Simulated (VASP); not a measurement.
Crystal: PrS.

```
CELL_PARAMETERS angstrom
0.00000 3.40340 3.40340
3.40340 0.00000 3.40340
3.40340 3.40340 0.00000
ATOMIC_POSITIONS crystal
Pr 0.00000 0.00000 0.00000
Pr 0.50000 0.50000 0.50000
S 0.25000 0.25000 0.25000
S 0.75000 0.75000 0.75000
```

The cell comes from a database or a generator and needn't be the stable form of this composition.

Base run:

| Item | Value |
| --- | --- |
| Program | VASP 6.6.1 |
| Functional | PBE |
| Potentials or basis | VASP PAW PBE potentials, release 64 (Pr, S) |
| Cutoff | 520 eV |
| k mesh | 5 × 5 × 5 |
| Occupations | fermi-dirac, width 0.05 eV |
| Spin | collinear spin, ferrimagnetic start |
| Starting moments | [2.0, -1.0, 0.0, 0.0] μB |

Its results: band gap on the k mesh none (metal or under the smearing width); pressure 9.0 GPa; net moment 5.59 μB per cell; site moments Pr +2.29; S -0.06 μB.

Problem. The run is repeated on the same cell with these changes: spin from collinear spin, ferrimagnetic start to collinear spin, random start; moments at the start from [2.0, -1.0, 0.0, 0.0] to [-1.44, 1.64, 0.0, 0.0]. What comes out?

Solution. Band gap on the k mesh none (metal or under the smearing width); pressure 9.0 GPa; net moment 0.00 μB per cell; site moments Pr -1.98, +1.98; S +0.00 μB.

Caveats: the magnetic or orbital state may not be the lowest; spin-orbit coupling is left out, which moves the levels of the heavy elements; without U or exact exchange the f levels are misplaced, which can close gaps and shift moments and volumes.

Time and hardware: of two timed runs behind this (PBE single point; inputs of 4 atoms), the shorter needed 3.5 min of wall time and the longer 14 min, on one MPI rank of AMD EPYC 7R13 (Zen 3). Launch command: `mpirun -np 1 vasp_std > vasp.out`. The hosts were shared with other jobs.
